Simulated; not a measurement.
## (111) slab of diamond Si, 25.9 Å thick as cut, ended by Br

PAW, plane waves, no spin–orbit coupling unless named; atoms relaxed with PBEsol, the curve by HSE06. The curve holds the local part of the PAW potentials, so its shape inside matter depends on the files.

```
CELL_PARAMETERS angstrom
2.71639 -2.71639 0.00000
0.00000 2.71639 -2.71639
23.88910 23.88910 23.88910
ATOMIC_POSITIONS crystal
Si 0.99809 0.99989 0.81197
Si 0.00077 0.99872 0.35789
Si 0.99922 0.99957 0.58508
Si 0.99942 0.99664 0.18785
Si 0.00033 0.99903 0.41471
Si 0.99878 0.99975 0.64191
Si 0.33267 0.66331 0.20633
Si 0.33359 0.66573 0.43361
Si 0.33206 0.66644 0.66082
Si 0.33449 0.66502 0.26325
Si 0.33305 0.66587 0.49044
Si 0.33176 0.66657 0.71764
Si 0.66787 0.33177 0.28217
Si 0.66633 0.33255 0.50934
Si 0.66508 0.33322 0.73657
Si 0.66750 0.33201 0.33899
Si 0.66594 0.33286 0.56618
Si 0.66476 0.33320 0.79349
Br 0.99840 0.00022 0.86582
Br 0.00356 0.99948 0.13400
```

Planar mean of the electrostatic potential energy along the normal, from the vacuum level:

```tsv
z (Å)	v (eV)
0.00	0.00
0.29	0.00
0.72	0.00
1.01	0.00
1.29	0.00
1.72	0.00
2.01	0.00
2.30	0.00
2.73	0.00
3.02	-0.01
3.30	-0.02
3.74	-0.09
4.02	-0.24
4.31	-0.66
4.74	-2.95
5.03	-7.60
5.32	-11.61
5.75	-12.09
6.03	-8.59
6.32	-4.19
6.75	-3.47
7.04	-5.84
7.33	-10.08
7.76	-15.17
8.05	-17.03
8.33	-16.72
8.76	-12.97
9.05	-8.96
9.34	-5.18
9.77	-3.57
10.06	-4.85
10.34	-8.40
10.78	-14.09
11.06	-16.38
11.35	-17.02
11.78	-14.19
12.07	-10.70
12.36	-6.49
12.79	-3.55
13.07	-4.06
13.36	-6.70
13.79	-12.82
14.08	-15.55
14.37	-17.05
14.80	-15.21
15.09	-12.28
15.37	-8.14
15.80	-3.87
16.09	-3.64
16.38	-5.32
16.81	-11.31
17.10	-14.59
17.38	-16.68
17.82	-16.10
18.10	-13.64
18.39	-9.88
18.82	-4.49
19.11	-3.51
19.40	-4.38
19.83	-9.62
20.11	-13.45
20.40	-15.97
20.83	-16.77
21.12	-14.75
21.41	-11.56
21.84	-5.51
22.13	-3.69
22.41	-3.80
22.84	-7.86
23.13	-12.04
23.42	-15.05
23.85	-17.08
24.14	-15.70
24.42	-13.04
24.86	-6.95
25.14	-4.16
25.43	-3.53
25.86	-6.24
26.15	-10.41
26.44	-14.00
26.87	-16.98
27.15	-16.49
27.44	-14.26
27.87	-8.66
28.16	-4.98
28.45	-3.56
28.88	-4.99
29.17	-8.67
29.45	-12.73
29.88	-16.48
30.17	-16.98
30.46	-15.28
30.89	-10.44
31.18	-6.27
31.46	-3.93
31.89	-4.19
32.18	-6.96
32.47	-11.19
32.90	-15.79
33.19	-17.20
33.48	-16.23
33.91	-12.03
34.19	-7.75
34.48	-4.31
34.91	-3.19
35.20	-6.32
35.49	-10.77
35.92	-12.52
36.20	-9.81
36.49	-4.93
36.92	-1.04
37.21	-0.39
37.50	-0.14
37.93	-0.03
38.22	-0.01
38.50	-0.01
38.93	0.00
39.22	0.00
39.51	0.00
39.94	0.00
40.23	0.00
40.52	0.00
40.95	0.00
41.23	0.00
```

(1) How far below the vacuum level do the top filled and the lowest empty level lie, by each functional?

## Answers

(1) PBEsol: 5.30 and 4.70 eV (gap 0.60 eV, a 6×6×1 mesh); HSE06: 5.85 and 4.51 eV (gap 1.33 eV, a 4×4×1 mesh); r²SCAN: 5.52 and 4.61 eV (gap 0.91 eV, a 4×4×1 mesh). Either level can be a surface state and not a band edge of the crystal.

Time and hardware: 6 timed runs behind this (inputs of 2 to 20 atoms) needed 2.1 s to 3 min of wall time each (median 30 s), on 7 to 8 threads of Arm Neoverse V2 (where recorded), plus one NVIDIA GB300 GPU for 3 of the runs. Among them: PBEsol single point (2 atoms), 2.1 s on one NVIDIA GB300 GPU, with 8 threads; r2SCAN single point (2 runs, 2 to 20 atoms), 2.5 to 15 s each on 7 to 8 threads, plus one NVIDIA GB300 GPU for one of the runs; HSE06 single point (2 runs, 2 to 20 atoms), 54 s to 3 min each on 7 to 8 threads, plus one NVIDIA GB300 GPU for one of the runs. The times give a sense of scale, and aren't a controlled comparison. Some hosts were shared, and the program was a development build.
